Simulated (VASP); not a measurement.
# Pt: grain boundary Sigma 3(111)

Pt, interface, 24 atoms in the cell. PBE, bicrystal; PAW potentials Pt (PBE set).

Boundary: Sigma 3(111).

## Input

INCAR.step1:
```
PREC = Accurate
ENCUT = 350
EDIFF = 1E-7
ISMEAR = 1
SIGMA = 0.15
ALGO = Normal
LREAL = False
LASPH = True
NELM = 100
LWAVE = False
LCHARG = False
IBRION = 2
NSW = 30
ISIF = 3
EDIFFG = -0.005
KPAR = 4
```

INCAR.step2:
```
PREC = Accurate
ENCUT = 350
EDIFF = 1E-6
ISMEAR = 1
SIGMA = 0.15
ALGO = Normal
LREAL = Auto
LASPH = True
NELM = 100
LWAVE = False
LCHARG = False
KPAR = 4
NCORE = 2
```

INCAR.step3, as INCAR.step2 but for:
```
+ IBRION = 2
+ NSW = 50
+ ISIF = 3
+ LATTICE_CONSTRAINTS = .FALSE. .FALSE. .TRUE.
+ EDIFFG = -0.03
```

KPOINTS.step1:
```
k-points
0
Gamma
  14 14 14
```

KPOINTS.step2:
```
k-points
0
Gamma
  12 7 1
```

POSCAR.step1:
```
Pt
1.0
    0.0000000000      1.9609000000      1.9609000000
    1.9609000000      0.0000000000      1.9609000000
    1.9609000000      1.9609000000      0.0000000000
Pt
1
Direct
    0.0000000000      0.0000000000      0.0000000000
```

POSCAR.step2:
```
Pt
1.0
    2.8018994874      0.0000000000      0.0000000000
    0.0000000000      4.8530322699      0.0000000000
    0.0000000000      0.0000000000     27.4528962188
Pt
24
Direct
    0.5000000000      0.5000000000      0.0000000000
    0.0000000000      0.0000000000      0.0000000000
    0.5000000000      0.8333333330      0.0833333330
    0.0000000000      0.3333333330      0.0833333330
    0.0000000000      0.6666666670      0.1666666670
    0.5000000000      0.1666666670      0.1666666670
    0.5000000000      0.5000000000      0.2500000000
    0.0000000000      0.0000000000      0.2500000000
    0.5000000000      0.8333333330      0.3333333330
    0.0000000000      0.3333333330      0.3333333330
    0.0000000000      0.6666666670      0.4166666670
    0.5000000000      0.1666666670      0.4166666670
    0.5000000000      0.5000000000      0.5000000000
    0.0000000000      0.0000000000      0.5000000000
    0.5000000000      0.8333333330      0.5833333330
    0.0000000000      0.3333333330      0.5833333330
    0.0000000000      0.6666666670      0.6666666670
    0.5000000000      0.1666666670      0.6666666670
    0.5000000000      0.5000000000      0.7500000000
    0.0000000000      0.0000000000      0.7500000000
    0.5000000000      0.8333333330      0.8333333330
    0.0000000000      0.3333333330      0.8333333330
    0.0000000000      0.6666666670      0.9166666670
    0.5000000000      0.1666666670      0.9166666670
```

POSCAR.step3:
```
Pt
1.0
    2.8018994874      0.0000000000      0.0000000000
    0.0000000000      4.8530322699      0.0000000000
    0.0000000000      0.0000000000     27.4528962188
Pt
24
Direct
    0.5000000000      0.5000000000      0.0000000000
    0.5000000000      0.8333333330      0.0833333330
    0.0000000000      0.0000000000      0.0000000000
    0.0000000000      0.3333333330      0.0833333330
    0.0000000000      0.6666666670      0.1666666670
    0.5000000000      0.1666666670      0.1666666670
    0.5000000000      0.5000000000      0.2500000000
    0.5000000000      0.8333333330      0.3333333330
    0.0000000000      0.0000000000      0.2500000000
    0.0000000000      0.3333333330      0.3333333330
    0.0000000000      0.6666666670      0.4166666670
    0.5000000000      0.1666666670      0.4166666670
    0.5000000000      0.5000000000      0.5000000000
    0.0000000000      0.0000000000      0.5000000000
    0.5000000000      0.8333333330      0.9166666670
    0.0000000000      0.3333333330      0.9166666670
    0.0000000000      0.6666666670      0.8333333330
    0.5000000000      0.1666666670      0.8333333330
    0.5000000000      0.5000000000      0.7500000000
    0.5000000000      0.8333333330      0.6666666670
    0.0000000000      0.0000000000      0.7500000000
    0.0000000000      0.3333333330      0.6666666670
    0.0000000000      0.6666666670      0.5833333330
    0.5000000000      0.1666666670      0.5833333330
```

Commands (each step's output is kept before the next begins):
```
cat potpaw_PBE.64/Pt/POTCAR > POTCAR
cp INCAR.step1 INCAR
cp KPOINTS.step1 KPOINTS
cp POSCAR.step1 POSCAR
mpirun -np 8 vasp_std > vasp.out
rm WAVECAR CHG
cp INCAR.step2 INCAR
cp KPOINTS.step2 KPOINTS
cp POSCAR.step2 POSCAR
mpirun -np 8 vasp_std > vasp.out
rm WAVECAR CHG
cp INCAR.step3 INCAR
cp POSCAR.step3 POSCAR
mpirun -np 8 vasp_std > vasp.out
```

## Result

- Boundary energy (J/m²): 0.11
- Excess volume per area (Å): 0.05
- Boundary area a cell (Å²): 13.60
- Atoms: 24

VASP 6.6.1 took 1232 s on 8 cores (Intel Xeon Platinum 8488C (Sapphire Rapids)), a shared host.
